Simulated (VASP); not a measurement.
# CoH6 (Im-3m) in VASP: notebook, part 2 of 4

VASP 6.6.1.

## (3) Relaxation of cell and atoms, PBE, collinear spin, typed start (species swapped into the RhF6 type (Im-3m, No. 229))

INCAR reads:

```
SYSTEM = CoH6
PREC = Accurate
ENCUT = 600
EDIFF = 1E-7
ISMEAR = 0
SIGMA = 0.1
LREAL = .FALSE.
LASPH = .TRUE.
NELM = 150
ALGO = Fast
ISIF = 3
LWAVE = .FALSE.
LCHARG = .FALSE.
ISPIN = 2
MAGMOM = 1.21 0 0 0 0 0 0
LORBIT = 11
LMAXMIX = 4
GGA = PE
IBRION = 2
NSW = 100
EDIFFG = -0.01
```

KPOINTS reads:

```
regular mesh
0
G
  12 12 12
  0 0 0
```

POSCAR reads:

```
CoH6
1.0
   -2.1945207375      2.1945207375      2.1945207375
    2.1945207375     -2.1945207375      2.1945207375
    2.1945207375      2.1945207375     -2.1945207375
Co H
1 6
Direct
    0.0000000000      0.0000000000      0.0000000000
    0.0000000000      0.4024447437      0.4024447437
    0.0000000000      0.5975552563      0.5975552563
    0.4024447437      0.0000000000      0.4024447437
    0.5975552563      0.0000000000      0.5975552563
    0.4024447437      0.4024447437      0.0000000000
    0.5975552563      0.5975552563      0.0000000000
```

Potentials or basis: VASP PAW PBE potentials, release 64 (Co, H).

On the command line:

```bash
$ cat potpaw_PBE.64/Co/POTCAR potpaw_PBE.64/H/POTCAR > POTCAR
$ mpirun -np 1 vasp_std > vasp.out
```

OUTCAR:

```text
SYSTEM = CoH6
   PREC = Accurate
   ENCUT = 600
   EDIFF = 1E-7
   ISMEAR = 0
   LREAL = .FALSE.
   LASPH = .TRUE.
   NELM = 150
   ISIF = 3
   ISPIN = 2
   LORBIT = 11
   GGA = PE
   IBRION = 2
   NSW = 100
   EDIFFG = -0.01

 ion  position               nearest neighbor table
   1  0.000  0.000  0.000-   2 1.77   3 1.77   4 1.77   5 1.77   6 1.77   7 1.77
   2  0.000  0.402  0.402-   3 0.86   1 1.77
   3  0.000  0.598  0.598-   2 0.86   1 1.77
   4  0.402  0.000  0.402-   5 0.86   1 1.77
   5  0.598  0.000  0.598-   4 0.86   1 1.77
   6  0.402  0.402  0.000-   7 0.86   1 1.77
   7  0.598  0.598  0.000-   6 0.86   1 1.77

  LATTYP: Found a body centered cubic cell.
 ALAT       =     4.3890414750

  Lattice vectors:

 A1 = (  -2.1945207375,   2.1945207375,   2.1945207375)
 A2 = (   2.1945207375,  -2.1945207375,   2.1945207375)
 A3 = (   2.1945207375,   2.1945207375,  -2.1945207375)

Analysis of symmetry for initial positions (statically):
=====================================================================
 Subroutine PRICEL returns:
 Original cell was already a primitive cell.

 Routine SETGRP: Setting up the symmetry group for a
 body centered cubic supercell.

 Subroutine GETGRP returns: Found 48 space group operations
 (whereof 48 operations were pure point group operations)
 out of a pool of 48 trial point group operations.

The static configuration has the point symmetry O_h .

Analysis of symmetry for dynamics (positions and initial velocities):
=====================================================================
 Subroutine PRICEL returns:
 Original cell was already a primitive cell.

 Routine SETGRP: Setting up the symmetry group for a
 body centered cubic supercell.

 Subroutine GETGRP returns: Found 48 space group operations
 (whereof 48 operations were pure point group operations)
 out of a pool of 48 trial point group operations.

The dynamic configuration has the point symmetry O_h .

Analysis of structural, dynamic, and magnetic symmetry:
=====================================================================
 Subroutine PRICEL returns:
 Original cell was already a primitive cell.

 Routine SETGRP: Setting up the symmetry group for a
 body centered cubic supercell.

 Subroutine GETGRP returns: Found 48 space group operations
 (whereof 48 operations were pure point group operations)
 out of a pool of 48 trial point group operations.

The overall configuration has the point symmetry O_h .

 Subroutine INISYM returns: Found 48 space group operations
 (whereof 48 operations are pure point group operations),
 and found     1 'primitive' translations

----------------------------------------------------------------------------------------

                                     Primitive cell

  volume of cell :      42.2746

  direct lattice vectors                    reciprocal lattice vectors
    -2.194520737  2.194520737  2.194520737     0.000000000  0.227840180  0.227840180
     2.194520737 -2.194520737  2.194520737     0.227840180  0.000000000  0.227840180
     2.194520737  2.194520737 -2.194520737     0.227840180  0.227840180  0.000000000

  length of vectors
     3.801021416  3.801021416  3.801021416     0.322214673  0.322214673  0.322214673

  position of ions in fractional coordinates (direct lattice)
     0.000000000  0.000000000  0.000000000
     0.000000000  0.402444744  0.402444744
     0.000000000  0.597555256  0.597555256
     0.402444744  0.000000000  0.402444744
     0.597555256  0.000000000  0.597555256
     0.402444744  0.402444744  0.000000000
     0.597555256  0.597555256  0.000000000
[... 97 lines left out ...]
   ISMEAR =     0;   SIGMA  =   0.10  broadening in eV -4-tet -1-fermi 0-gaus
   EFERMI_NEDOS =   21; number of points for ismear=-14 and -15
   IALGO  =     68    algorithm
   IMIX   =      4    mixing-type and parameters
     AMIX     =   0.40;   BMIX     =  1.00
     AMIX_MAG =   1.60;   BMIX_MAG =  1.00
  volume/ion in A,a.u.               =       6.04        40.75
  Fermi-wavevector in a.u.,A,eV,Ry     =   1.158988  2.190170 18.276066  1.343253
  Thomas-Fermi vector in A             =   2.295585
   LORBIT       =     11    0 simple, 1 ext, 2 COOP (PROOUT), +10 PAW based schemes
   GGA     = PE    functional components
   LHFCALC =     F    Hartree Fock is set to
   AEXX    =    0.0000 exact exchange contribution
   IVDW    =     0    specifies the selected vdW correction
   LEPSILON=     F    determine dielectric tensor
   LRPA    =     F    only Hartree local field effects (RPA)
 conjugate gradient relaxation of ions
 spin polarized calculation
 RMM-DIIS sequential band-by-band and
 Gauss-broadening in eV      SIGMA  =   0.10
  energy-cutoff  :      600.00
  volume of cell :       42.27
 maximum number of plane-waves:      1441
   NGX = 15   NGY = 15   NGZ = 15

--------------------------------------- Ionic step        1  -------------------------------------------

 number of electron      15.0000009 magnetization       1.3280305

 Free energy of the ion-electron system (eV)
  ---------------------------------------------------
  ext. energy  EPLUGINS =         0.00000000
  ---------------------------------------------------
  free energy    TOTEN  =       -23.40404078 eV

  energy without entropy =      -23.37440490  energy(sigma->0) =      -23.38922284

------------------------ aborting loop because EDIFF is reached ----------------------------------------

  FORCE on cell =-STRESS in cart. coord.  units (eV):
  Direction    XX          YY          ZZ          XY          YZ          ZX
  --------------------------------------------------------------------------------------
  -------------------------------------------------------------------------------------
  Total        0.2459564      0.2459564      0.2459564      0.0000000      0.0000000      0.0000000
  in kB        9.3215814      9.3215814      9.3215814      0.0000000      0.0000000      0.0000000
  external PRESSURE =       9.3215814 kB  Pullay stress =       0.0000000 kB
[... 233 lines left out ...]
--------------------------------------- Ionic step        7  -------------------------------------------

 number of electron      15.0000000 magnetization       1.4159073

 Free energy of the ion-electron system (eV)
  ---------------------------------------------------
  ext. energy  EPLUGINS =         0.00000000
  ---------------------------------------------------
  free energy    TOTEN  =       -23.40802205 eV

  energy without entropy =      -23.37867426  energy(sigma->0) =      -23.39334816

 E-fermi :   1.8343     XC(G=0):  -9.5264

 val. band max:        1.8335606720   @ k =   0.5000   0.0000   0.0000
 cond. band min:       1.8380957852   @ k =   0.4167   0.1667   0.0000
 fundamental gap:      0.0045351132
 Fermi energy:         1.8342834614

 spin component 1

 k-point     1 :       0.0000    0.0000    0.0000
  band No.  band energies     occupation
      1      -9.0676      1.00000
      2      -3.6045      1.00000
      3      -3.6045      1.00000
      4       0.1104      1.00000
      5       0.1104      1.00000
      6       0.1104      1.00000
      7       1.9539      0.04534
      8       1.9539      0.04534
      9       6.1195      0.00000
     10       6.1195      0.00000
     11       6.1195      0.00000
     12       9.0639      0.00000
[... 333 lines left out ...]
      1      -6.3416      1.00000
      2      -5.7993      1.00000
      3      -3.6482      1.00000
      4      -0.5113      1.00000
      5      -0.3707      1.00000
      6       0.0251      1.00000
      7       0.3878      1.00000
      8       0.4337      1.00000
      9       1.7958      0.70687
     10       6.6753      0.00000
     11       9.6199      0.00000
     12      10.2255      0.00000

 [... further k-points ...]

 spin component 2

 k-point     1 :       0.0000    0.0000    0.0000
  band No.  band energies     occupation
      1      -9.0816      1.00000
      2      -3.3987      1.00000
      3      -3.3987      1.00000
      4       1.5049      1.00000
      5       1.5049      1.00000
      6       1.5049      1.00000
      7       3.1282      0.00000
      8       3.1282      0.00000
      9       6.1585      0.00000
     10       6.1585      0.00000
     11       6.1585      0.00000
     12       9.3676      0.00000
[... 379 lines left out ...]
  FREE ENERGIE OF THE ION-ELECTRON SYSTEM (eV)
  ---------------------------------------------------
  free  energy   TOTEN  =       -23.4080220546 eV

  energy  without entropy=      -23.3786742576  energy(sigma->0) =      -23.39334816

 reached required accuracy - stopping structural energy minimisation

 total charge

# of ion       s       p       d       tot
------------------------------------------
    1        0.405   0.248   7.380   8.033
    2        0.558   0.027   0.000   0.585
    3        0.558   0.027   0.000   0.585
    4        0.558   0.027   0.000   0.585
    5        0.558   0.027   0.000   0.585
    6        0.558   0.027   0.000   0.585
    7        0.558   0.027   0.000   0.585
--------------------------------------------------
tot          3.752   0.408   7.380  11.540

 magnetization (x)

# of ion       s       p       d       tot
------------------------------------------
    1       -0.003  -0.007   1.497   1.488
    2       -0.001   0.000   0.000  -0.001
    3       -0.001   0.000   0.000  -0.001
    4       -0.001   0.000   0.000  -0.001
    5       -0.001   0.000   0.000  -0.001
    6       -0.001   0.000   0.000  -0.001
    7       -0.001   0.000   0.000  -0.001
--------------------------------------------------
tot         -0.006  -0.007   1.497   1.484
```

It took 4.9 min on 1 thread of AMD EPYC 9R14 (Zen 4), shared host; peak memory 0.21 GiB.

Results:

```
Free energy                                           : -23.4080 eV
Relaxed volume                                        : 6.22 Å³/atom
Relaxed cell                                          : a = 3.839 Å, b = 3.839 Å, c = 3.839 Å, α = 109.47°, β = 109.47°, γ = 109.47°
Space group after relaxing (to 0.05 Å)                : Im-3m (No. 229)
Energy gained by relaxing                             : 0.6 meV/atom
Ionic steps                                           : 7
Pressure after relaxing                               : 0.0 GPa
Band gap on the k mesh                                : none (metal or under the smearing width)
Net moment                                            : 1.42 μB per cell
Site moments                                          : Co +1.49; H -0.00 μB
Valence electrons inside the program's atomic spheres : Co 8.03; H 0.58
```

Forces in eV/Å, atoms in the order of the input:
```
Co   0.000  0.000  0.000
H    0.002  0.000  0.000
H   -0.002  0.000  0.000
H    0.000  0.002  0.000
H    0.000 -0.002  0.000
H    0.000  0.000  0.002
H    0.000  0.000 -0.002
```

The path:
| step | energy change (eV) | largest force (eV/Å) | pressure (GPa) | volume (Å³) |
| --- | --- | --- | --- | --- |
| 1 | 0.0000 | 0.0098 | 0.93 | 42.27 |
| 2 | -0.0012 | 0.0239 | 0.72 | 42.49 |
| 3 | -0.0027 | 0.0470 | 0.33 | 42.88 |
| 4 | -0.0031 | 0.0857 | -0.43 | 43.66 |
| 5 | -0.0034 | 0.0720 | -0.12 | 43.37 |
| 6 | -0.0040 | 0.0125 | -0.06 | 43.53 |
| 7 | -0.0040 | 0.0021 | 0.00 | 43.55 |

Final structure:
```
Co H
1.0
    -2.21643    2.21643    2.21643
     2.21643   -2.21643    2.21643
     2.21643    2.21643   -2.21643
Co H
1 6
Direct
  0.00000 0.00000 0.00000
  0.00000 0.40373 0.40373
  0.00000 0.59627 0.59627
  0.40373 0.00000 0.40373
  0.59627 0.00000 0.59627
  0.40373 0.40373 0.00000
  0.59627 0.59627 0.00000
```

Levels at points of the mesh, in eV from the Fermi level:
Spin up:
```
           k point  band 4  band 5  band 6  band 7  band 8  band 9  band 10  band 11  band 12
(0.00, 0.00, 0.00)   -1.72   -1.72   -1.72    0.12    0.12    4.29     4.29     4.29     7.23
(0.50, 0.00, 0.00)   -2.37   -2.21   -1.91   -1.42   -1.39    1.75     2.72     7.33     8.22
(0.50, 0.50, 0.50)   -1.42   -1.42   -1.42   -0.23   -0.23    0.44     0.44     0.44     8.10
```
Spin down:
```
           k point  band 4  band 5  band 6  band 7  band 8  band 9  band 10  band 11
(0.00, 0.00, 0.00)   -0.33   -0.33   -0.33    1.29    1.29    4.32     4.32     4.32
(0.50, 0.00, 0.00)   -1.62   -1.07   -0.62    0.00    0.12    2.46     2.72     7.50
(0.50, 0.50, 0.50)    0.08    0.08    0.08    0.39    0.39    0.39     1.07     1.07
```

(Continued in part 3 of 4.)
